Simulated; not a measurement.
A trial cell of Sn₄Se₃S, before relaxation:

Space group Pm-3m (No. 221). a = 6.043 Å, b = 6.043 Å, c = 6.043 Å, α = 90.00°, β = 90.00°, γ = 90.00°
| atom | site | symmetry | x | y | z |
| --- | --- | --- | --- | --- | --- |
| Sn | 1b | m-3m | 0.5000 | 0.5000 | 0.5000 |
| Sn | 3d | 4/mm.m | 0.0000 | 0.5000 | 0.0000 |
| Se | 3c | 4/mm.m | 0.5000 | 0.0000 | 0.5000 |
| S | 1a | m-3m | 0.0000 | 0.0000 | 0.0000 |

All numbers below come from an electronic-structure code, DFT PBE, scalar-relativistic, plane waves, PAW. Cutoff 420 eV, Gaussian smearing, Γ-centred meshes. Cell and atoms relax on a converged mesh. The steps can't lower the symmetry of their start. No spin polarisation.

A guess keeps its type if space group and coordination stay and the shape of the cell changes little (axis ratios within about 15 %, angles within 6°); the volume may change.

Question: Does this structure survive the relaxation?

Answer: It keeps its type: symmetry leaves only the cell edge free. The symmetry stays Pm-3m (No. 221). The volume per atom shrinks by 1.5 %, from 27.6 to 27.2 Å³. The shortest distance goes from 3.02 Å (Sn–S and Sn–Se) to 3.01 Å (Sn–S and Sn–Se). Counting neighbours within 15 % of an atom's shortest distance, the start has S 6, Se 6, Sn 6 and the end S 6, Se 6, Sn 6.

The last run used a 6×6×6 mesh for its 8-atom cell and Gaussian smearing of 0.02 eV. Symmetry constrained the relaxation, so the result can be a saddle point.

Wall time of the runs with 8 atoms in the input, where recorded: PBE single point, 18 s; PBE cell relaxation, 2.7 min. They ran on one thread of Arm Neoverse N1. Launch command: `dft run input.yaml --threads 1 --pin off --max-ram 2560MiB --backend cpu --events-out ev --progress --plain --runs-dir out`. The times give a sense of scale, and aren't a controlled comparison. The hosts were shared, so the times are rough. The program was a development build.
